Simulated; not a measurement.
Computed with an electronic-structure code, DFT PBE, scalar-relativistic, plane waves, PAW. Cutoff 420 eV, Γ-centred meshes of about 0.25 Å⁻¹ or finer for metals and 0.3 Å⁻¹ for insulators (2π included), Gaussian smearing. No spin polarisation.

All energies are static (0 K, no zero-point motion).

Two relaxed structures of Au₂S₃:

A.

Space group Pn-3m:1 (No. 224). a = 5.997 Å, b = 5.997 Å, c = 5.997 Å, α = 90.00°, β = 90.00°, γ = 90.00°
```csv
atom,site,symmetry,x,y,z
S,6d,-42.m,0.0000,0.5000,0.5000
Au,4b,.-3m,0.2500,0.2500,0.2500
```

B.

Space group R-3m:H (No. 166). a = 3.742 Å, b = 3.742 Å, c = 22.671 Å, α = 90.00°, β = 90.00°, γ = 120.00°
```
atom  site  symmetry       x       y       z
   S    3a       -3m  0.0000  0.0000  0.0000
   S    6c        3m  0.3333  0.6667  0.8760
  Au    6c        3m  0.6667  0.3333  0.7354
```

Question: Which would you expect to be lower, and how large is the difference?

Answer: B is lower, by 166 meV/atom. A has space group Pn-3m (No. 224), 21.6 Å³/atom and no gap on its mesh; B has the tetradymite type, space group R-3m (No. 166), 18.3 Å³/atom and no gap. Even the lower one lies +0.22 eV/atom against the reference forms of the elements (uncorrected), so neither is stable at this level. In A, S is surrounded by 4 Au at 2.60 Å and 4 S at 3.00 Å; Au has 6 S at 2.60 Å. In B, S on a site of symmetry -3m has 6 Au at 2.66 Å; S on a site of symmetry 3m has 3 Au at 2.50 Å and 3 S at 2.90 Å; Au is surrounded by 3 S at 2.50 Å and 3 S at 2.66 Å. Both come from trial cells of a structure search, whose lowest cell (Fmm2, 26.6 Å³/atom) lies 205 meV/atom below the lower of the two.

No dispersion correction is applied, so the spacing and binding between layers, chains or molecules are poorly described (R-3m), and this can change margins and order among such cells. These runs have no spin–orbit coupling, which can matter for Au. Trial moments fell under 0.15 μB along the way in Pn-3m and R-3m; another start might hold them. Cells relaxed within their symmetry can be saddle points. Some structure types and database cells were kept out of the candidates from the start, so a known form may be missing.

Wall times with 5 to 10 atoms in the input, where recorded: PBE single point (4 runs), 21 to 40 s each; PBE cell relaxation (3 runs), 74 s to 3.4 min each. They ran on one thread of Arm Neoverse V1. Launch command: `dft run input.yaml --threads 1 --pin off --max-ram 2560MiB --backend cpu --events-out ev --progress --plain --runs-dir out`. The times give a sense of scale, and aren't a controlled comparison. The hosts were shared with other jobs. The program was a development build.
